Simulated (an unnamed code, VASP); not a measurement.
This is a calculation of CoO for the unnamed code.

File input.yaml:

```yaml
crystal:
  lattice:
    - [2.620941586, 0.0, 0.0]
    - [0.0, 2.620941586, 0.0]
    - [0.0, 0.0, 2.620941586]
  atoms:
    - { symbol: Co, position: [0.0, 0.0, 0.0], spin: 2.0 }
    - { symbol: O, position: [0.5, 0.5, 0.5] }
hamiltonian:
  xc: pbe
  pseudopotentials: { kind: paw }
magnetization:
  spin_polarized: true
kpoints:
  mp_grid: { grid: [10, 10, 10] }
scf:
  occupations: { method: fermi_dirac, width: 0.05 }
output:
  forces: true
  stress: true
  eigenvalues: true
```

Potentials or basis: unnamed-code PAW.

Run with:

```console
$ dft run input.yaml --threads 1 --pin off --max-ram 3584MiB --backend cpu --events-out ev --progress --plain --runs-dir out
```

Q: Translate it to VASP 6.6.1. Potentials there: VASP PAW PBE potentials, release 64 (Co, O).

A: As run (the cutoff follows the program's own potentials):

INCAR

```
PREC = Accurate
ENCUT = 520
EDIFF = 1E-7
ISMEAR = -1
SIGMA = 0.05
LREAL = False
LASPH = True
NELM = 100
ALGO = Normal
ISIF = 2
LWAVE = False
LCHARG = False
ISPIN = 2
MAGMOM = 2 0
LORBIT = 11
LMAXMIX = 4
GGA = PE
NBANDS = 18
```

The input KPOINTS:

```
Automatic mesh
0
Gamma
  10 10 10
```

The input POSCAR:

```
CoO
1.0
    2.6209415860      0.0000000000      0.0000000000
    0.0000000000      2.6209415860      0.0000000000
    0.0000000000      0.0000000000      2.6209415860
Co O
1 1
Direct
    0.0000000000      0.0000000000      0.0000000000
    0.5000000000      0.5000000000      0.5000000000
```

Potentials or basis: VASP PAW PBE potentials, release 64 (Co, O).

Run with:

```bash
$ cat potpaw_PBE.64/Co/POTCAR potpaw_PBE.64/O/POTCAR > POTCAR
$ mpirun -np 1 vasp_std > vasp.out
```

Both were run:

|  | VASP | unnamed code | unnamed code less VASP |
| --- | --- | --- | --- |
| gap on the k mesh at the Fermi level (eV) | none | none | - |
| pressure (GPa) | -1.7 | -1.2 | +0.50 |
| net moment per atom (μB) | 1.50 | 1.50 | 0.000 |
| size of the moment on the site where the two differ most (μB) | 0.44 | 0.47 | +0.025 |

Site moments also hang on the region over which each program counts them. A gap of «none» marks a metal or a gap that the smearing closes. The functional is the same, so the differences come from potentials, cutoffs and numerics. The two sets of potentials don't hold the same shells in valence.

Caveats: a cell with one magnetic atom can't hold antiferromagnetic order, which such compounds often take; semilocal functionals often make such compounds metallic where correlation or magnetic order opens a gap, which also shifts bond lengths; the pressure holds a Pulay correction of +0.8 GPa for the finite cutoff (unnamed code).

How long it took:

|  | unnamed code | VASP |
| --- | --- | --- |
| wall time | 2.7 s | not given |
| run on | 1 thread | 1 core |
| processor | Intel Xeon at 2.3 GHz | Intel Xeon Platinum 8488C (Sapphire Rapids) |
| launch command | `dft run input.yaml --threads 1 --pin off --max-ram 3584MiB --backend cpu --events-out ev --progress --plain --runs-dir out` | `mpirun -np 1 vasp_std > vasp.out` |

Each time is that of a single run on a shared host, so it is rough. A time includes anything else that the run computed. The unnamed code was a development build.
